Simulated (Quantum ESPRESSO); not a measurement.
**TiTe in Quantum ESPRESSO: the effect of Hubbard term**

Crystal: TiTe.

```
CELL_PARAMETERS angstrom
0.00000 3.05007 3.05007
6.10013 3.05007 3.05007
0.00000 3.05007 -3.05007
ATOMIC_POSITIONS crystal
Ti 0.50000 0.50000 0.00000
Te 0.00000 0.00000 0.00000
Ti 0.50000 0.00000 0.50000
Te 0.00000 0.50000 0.50000
```

The cell comes from a database or a generator and needn't be the stable form of this composition.

Alike in all runs:

* Program: Quantum ESPRESSO 7.5
* Task: single point
* Functional: LDA
* Potentials or basis: PseudoDojo 0.4.1 SR LDA stringent
* Cutoff: 1170 eV
* Density cutoff: 4680 eV
* k mesh: 3 × 3 × 3
* Occupations: gaussian, width 0.05 eV
* Spin: collinear spin, antiferromagnetic start
* Starting moments: [2.0, 0.0, -2.0, -0.0] μB
* Hubbard projectors: atomic
* Double: 5
* Start of the occupations: atomic
* Moments locked: none
* Magnetic state asked for: afm_doubled
* Form of the LDA correlation: PW92

```csv
Hubbard term,gap on the mesh (eV),pressure (GPa)
Ti d U = 3 eV,0.67,-6.7
Ti d U = 4 eV,?,?
Ti d U = 5 eV,1.23,-3.4
Ti d U = 6 eV,1.37,-1.7
```

Task: What does the run with Hubbard term Ti d U = 4 eV give?

Result: gap on the mesh 1.03 eV; pressure -5.0 GPa.

Worked out: A straight line through the other rows of the gap on the mesh, of slope 0.24 eV per eV, gives 0.93 eV, against the run's 1.03. A straight line through the other rows of the pressure, of slope 1.66 GPa per eV, gives -5.0 GPa, against the run's -5.0.

Caveats: all runs use coarse meshes; spin-orbit coupling is left out, which moves the levels of the heavy elements; an odd mesh through Γ misses points on the zone boundary, where band edges often lie; the U is typed as a test and isn't derived for this compound.

A gap of «none» marks a metal or a gap under the smearing width.

Time and hardware: 4 timed runs behind this (LDA+U single point; inputs of 4 atoms) took 2.9 to 4.3 min of wall time each, on 2 MPI ranks of Arm Neoverse V1. Launch command: `OMP_NUM_THREADS=1 mpirun -n 2 pw.x -nk 2 -in pw.in > pw.out`. The hosts were shared, so the times are rough.
